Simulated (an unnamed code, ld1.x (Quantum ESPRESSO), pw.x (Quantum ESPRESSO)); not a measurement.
Equation-of-state test of one TM potential (Sb (Z = 51))

Sb, norm-conserving Troullier–Martins (Kleinman–Bylander form), made with ld1.x (Quantum ESPRESSO) 7.5 (PBE, scalar-relativistic). Core [Kr] 4d10, reference 5s2 5p3. Waves: 5s (bound): rc 1.85 bohr; 5p (bound): rc 2.48 bohr. Local part: the p channel. Core correction: a·sin(br)/r model core inside 1.80 bohr.

Atomic tests: cutoffs needed: 25 Ry and 35 Ry (the cutoffs (Ry, on a coarse ladder) from which the occupation-weighted sum of valence levels, in a spherical-Bessel basis at the reference potential, stays within 10 and 1 mRy of its value at 400 Ry); ghost test: no extra level below or beside the all-electron valence levels (s, p, d, f tested) (spherical-Bessel basis up to 400 Ry, 20 bohr box); largest excitation error: -433 meV (all-electron minus pseudo) for 5s1 5p0, out of 7 test configurations.

Crystal test: bcc Sb in pw.x 7.5, no spin, 12³ k-points, Fermi–Dirac smearing 0.01 Ry, cutoffs 50/200 Ry. The reference is all-electron LAPW (unnamed code) with the same functional, mesh and smearing; V0 and B0 come from Birch–Murnaghan fits to the pressures at five volumes. Errors are pseudo minus all-electron; Δ is the rms difference of the E(V) curves that follow from these fits, minima aligned, over ±6 % about the mean V0. Mesh and smearing are coarse, so the numbers serve the comparison and aren't converged zero-temperature values; the lattice is a test structure that the element need not adopt.

```csv
V (Å³/atom),P all-electron (GPa),P pseudo (GPa)
25.918,3.42,-6.43
26.600,1.55,-7.41
27.282,-0.06,-8.24
27.964,-1.47,-8.94
28.646,-2.70,-9.53
```

All-electron: a0 = 3.792 Å (V0 = 27.25 Å³/atom), B0 = 60.7 GPa.

Pseudopotential: mean pressure error (GPa): -8.25. The pressure does not cross zero within the volumes sampled, so no fit is given. This is a poor potential for the solid.

Question: At the middle volume, how do free energy and pressure move when the wave cutoff is lowered (ecutrho kept at four times it)?

Answer:

```tsv
cutoff (Ry)	shift of F (meV/atom)	shift of P (GPa)
22	+131.8	-1.75
30	+18.2	-0.49
40	+5.1	+0.12
```

The run at the middle volume (72 k-points, 6 iterations) took about 5.7 s on one core of a shared host (Neoverse-V2, 32 threads, 247 GiB, load 19).
